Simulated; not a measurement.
From formation energies to a reaction energy: Pd3PtS8

These are results of DFT PBE, scalar-relativistic, plane waves, PAW, not measurements. Settings: cutoff 420 eV, Γ-centred meshes spaced at most about 0.3 Å⁻¹ (2π included), Gaussian smearing. No spin polarisation.

Formation energies are uncorrected and refer to the elements' standard structures at the same level.

All energies are static (0 K, no zero-point motion). Weakly bound directions are ill-defined at this level, which has no dispersion term (Pd3PtS8 P-3m1, PdS2 Pbca, PtS2 P-3m1). These runs have no spin–orbit coupling, which can matter for Pt. The reference form of S is held partly by dispersion forces, which this level lacks.

A trial structure of Pd3PtS8 (reached from: Pd and Pt ordered on cadmium iodide sites; relaxed: space group P-3m1 (No. 164), a = 7.123 Å, c = 6.413 Å) has a formation energy of -0.231 eV/atom. At its composition the lowest mixture among the elements and 9 reference phases computed alike (others may be missing) consists of these:

| phase | source | ΔE_f (eV/atom) |
| --- | --- | --- |
| PdS2 (Pbca) | Materials Project | -0.289 |
| PtS2 (P-3m1) | COD | -0.374 |

Problem. Write the balanced decomposition and find its energy per atom, per formula unit and per mole of formula units.

Solution. Balancing Pd, Pt and S gives Pd3PtS8 → 3 PdS2 + PtS2. The left side holds 12 atoms, and the products take 9/12 (PdS2) and 3/12 (PtS2) of them. The mixture therefore lies at 9/12 × (-0.289) + 3/12 × (-0.374) = -0.310 eV/atom. The reaction energy is -0.310 − (-0.231) = -0.079 eV/atom. Times 12 atoms that is -0.948 eV per Pd3PtS8, and times 96.485 it is -91 kJ per mole of Pd3PtS8. Decomposition is downhill, so the trial structure is unstable against this mixture.
